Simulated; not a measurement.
This V2MoS6 structure is the end of a relaxation. The cell was found from a structure generator's guess, not taken from experiment.

Method: DFT PBE, scalar-relativistic, plane waves, PAW. Cutoff 420 eV, Γ-centred mesh, Gaussian smearing, no spin polarisation.

```yaml
crystal:
  lattice:
    - [5.51364, 0.00000, 0.00000]
    - [-2.75682, 4.77495, 0.00000]
    - [0.00000, 0.00000, 6.88935]
  atoms:
    - { symbol: V, position: [0.33333, 0.66667, 0.00000] }
    - { symbol: V, position: [0.66667, 0.33333, 0.00000] }
    - { symbol: Mo, position: [0.00000, 0.00000, 0.00000] }
    - { symbol: S, position: [0.65801, 0.00000, 0.78137] }
    - { symbol: S, position: [0.34199, 0.34199, 0.78137] }
    - { symbol: S, position: [0.00000, 0.65801, 0.78137] }
    - { symbol: S, position: [0.34199, 0.00000, 0.21863] }
    - { symbol: S, position: [0.00000, 0.34199, 0.21863] }
    - { symbol: S, position: [0.65801, 0.65801, 0.21863] }
```

Energies over the elements count from the elements' standard structures at the same level, with no fitted energy shifts.

Question: What space group does it have?

Answer: P-31m (No. 162). Conventional cell: a = 5.514 Å, c = 6.889 Å. V is surrounded by 6 S at 2.36 Å, 3 Mo at 3.18 Å and 3 V at 3.18 Å; around Mo lie 6 S at 2.41 Å and 6 V at 3.18 Å; around S lie 2 V at 2.36 Å and 1 Mo at 2.41 Å.

Question: How far does it lie from the elements in energy?

Answer: −0.79 eV/atom.

Question: Is it a metal?

Answer: Yes, bands cross the Fermi level on the 12×12×6 mesh.

The last run used a 12×12×6 mesh (in the run's order of axes) for its 9-atom cell and Gaussian smearing of 0.10 eV. No dispersion correction is applied, so the spacing and binding between layers, chains or molecules are poorly described. No Hubbard U is applied to the 3d shell of V. The reference form of S is held partly by dispersion forces, which this level lacks. Trial moments died out on the coarse mesh, so the last step has no spin; another magnetic start might hold. A structure relaxed within its symmetry needn't be a true minimum. Another cell of V2MoS6 relaxed alike but with spin, in P-6m2, lies 99 meV/atom lower, so this cell isn't the stable form at this level.

Wall time of the runs with 9 atoms in the input, where recorded: PBE single point, 65 s; PBE cell relaxation (4 runs), 1.7 to 12 min each. They ran on one thread of Intel Xeon at 2.5 GHz (Skylake/Cascade Lake). Launch command: `dft run input.yaml --threads 1 --pin off --max-ram 2560MiB --backend cpu --events-out ev --progress --plain --runs-dir out`. Each time covers all that its run computed. The hosts were shared with other jobs. The program was a development build.
